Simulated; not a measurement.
Calculated Sn-119 Mössbauer parameters for SnO₂ at a changed volume

Cell: a diffraction structure from the COD, relaxed with PBE at fixed cell and then changed (volume scaled by 0.98, ions relaxed).

Space group P4_2/mnm (No. 136); a = 4.7062, c = 3.1651 Å.

```csv
site,Wyckoff,site symmetry,x,y,z
Sn,2a,m.mm,0.0000,0.0000,0.0000
O,4f,m.2m,0.3051,0.3051,0.0000
```

One atom of each set is listed.

Computed with an electronic-structure code: DFT, PBE, plane waves and PAW, scalar-relativistic, 420 eV cutoff, Γ-centred 7×7×9 k-points, Fermi–Dirac smearing 0.02 eV.

Isomer shifts (against SnO₂) follow from the electron density at the nucleus, δ = α(ρ − ρ₀), with α = 0.099 mm s⁻¹ a₀³ and ρ₀ = 183191.44 a₀⁻³ from a line fitted to 8 measured compounds at this level of theory (rms miss 0.12 mm/s). ΔE_Q = ½eQV_zz(1 + η²/3)^½ with Q = -0.132 b for the 23.9 keV state.

Task: What would the Sn-119 spectrum's parameters be?

Result: 

```tsv
site	atoms	first shell	ρ − ρ₀ (a₀⁻³)	δ (mm/s)	ΔE_Q (mm/s)	η
Sn	2	6 O at 2.03–2.05 Å	-0.7	-0.07	-0.51	0.42
```

The shift of Sn is typical of Sn(IV) in an ionic setting.

Without spin–orbit coupling (the program notes it for Sn) the gradients can shift by some per cent, and by up to a factor of two, as the program warns. At this changed cell the PBE pressure is 16 GPa.

The relaxation (2 steps) took 11 s of wall time (9.5 s of CPU time) and 0.45 GiB at its peak, on 1 thread of Intel Xeon 6975P-C (Granite Rapids) (x86_64; 16 cores open to the job, memory cap 3.0 GiB, no GPU), a shared host with a load of 2.1 a core.
